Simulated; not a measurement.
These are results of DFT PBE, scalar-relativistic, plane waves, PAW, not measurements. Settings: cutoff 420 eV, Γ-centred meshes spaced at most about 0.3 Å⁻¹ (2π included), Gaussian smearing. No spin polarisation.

Each guess is relaxed in cell and atoms at zero pressure, on a coarse mesh first where it starts far from rest and then on a converged one. The steps can't lower the symmetry of the start, but it can rise. Energies are static (0 K, no zero-point motion).

Two unrelaxed guesses for Y3Al2N5:

A.

```yaml
crystal:
  lattice:
    - [-1.75892, 1.75892, 12.43741]
    - [1.75892, -1.75892, 12.43741]
    - [1.75892, 1.75892, -12.43741]
  atoms:
    - { symbol: Y, position: [0.00000, 0.00000, 0.00000] }
    - { symbol: Y, position: [0.40000, 0.40000, 0.00000] }
    - { symbol: Y, position: [0.60000, 0.60000, 0.00000] }
    - { symbol: Al, position: [0.80000, 0.80000, 0.00000] }
    - { symbol: Al, position: [0.20000, 0.20000, 0.00000] }
    - { symbol: N, position: [0.90000, 0.90000, 0.00000] }
    - { symbol: N, position: [0.30000, 0.30000, 0.00000] }
    - { symbol: N, position: [0.70000, 0.70000, 0.00000] }
    - { symbol: N, position: [0.10000, 0.10000, 0.00000] }
    - { symbol: N, position: [0.50000, 0.50000, 0.00000] }
```

B.

```yaml
crystal:
  lattice:
    - [-1.75892, 1.75892, 12.43741]
    - [1.75892, -1.75892, 12.43741]
    - [1.75892, 1.75892, -12.43741]
  atoms:
    - { symbol: Y, position: [0.70000, 0.70000, 0.00000] }
    - { symbol: Y, position: [0.30000, 0.30000, 0.00000] }
    - { symbol: Y, position: [0.50000, 0.50000, 0.00000] }
    - { symbol: Al, position: [0.90000, 0.90000, 0.00000] }
    - { symbol: Al, position: [0.10000, 0.10000, 0.00000] }
    - { symbol: N, position: [0.80000, 0.80000, 0.00000] }
    - { symbol: N, position: [0.40000, 0.40000, 0.00000] }
    - { symbol: N, position: [0.00000, 0.00000, 0.00000] }
    - { symbol: N, position: [0.60000, 0.60000, 0.00000] }
    - { symbol: N, position: [0.20000, 0.20000, 0.00000] }
```

Question: Do they relax into the same structure? If not, which is lower?

Answer: No. A ends lower, by 146 meV/atom. A: I4/mmm at 15.4 Å³/atom → I4/mmm at 12.7 Å³/atom; B: I4/mmm at 15.4 Å³/atom → I4/mmm at 12.8 Å³/atom. Counting N atoms around Al and Y (those within 1.25 times the shortest such distance or 1.15 times the sum of covalent radii, 1.27 where that leaves under three; a plus sign parts nearer from farther groups; a slash parts the counts of unlike sites), the end of A has Y 6, Al 1+1+4 and the end of B has Y 5+1/6, Al 6. End of A. Conventional cell: a = 3.379 Å, c = 22.303 Å. Y on a site of symmetry 4/mmm is surrounded by 4 N at 2.39 Å and 2 N at 2.54 Å; around Al lie 1 N at 1.87 Å, 1 N at 2.04 Å, 4 N at 2.39 Å, 4 Al at 3.11 Å and 4 Y at 3.16 Å; N on a site of symmetry 4mm has 1 Al at 2.04 Å, 4 Y at 2.39 Å and 1 Y at 2.54 Å; 3 more sites not described. End of B. Conventional cell: a = 3.342 Å, c = 22.966 Å. Around Y on a site of symmetry 4mm lie 1 N at 2.20 Å, 4 N at 2.37 Å, 1 N at 2.66 Å and 4 Al at 3.23 Å; Al is surrounded by 1 N at 2.10 Å, 5 N at 2.26–2.36 Å and 8 Y at 3.23–3.27 Å; around N on a site of symmetry 4mm lie 1 Al at 2.10 Å, 4 Y at 2.37 Å and 1 Y at 2.66 Å; 3 more sites not described.

Ends held by symmetry can be saddle points.
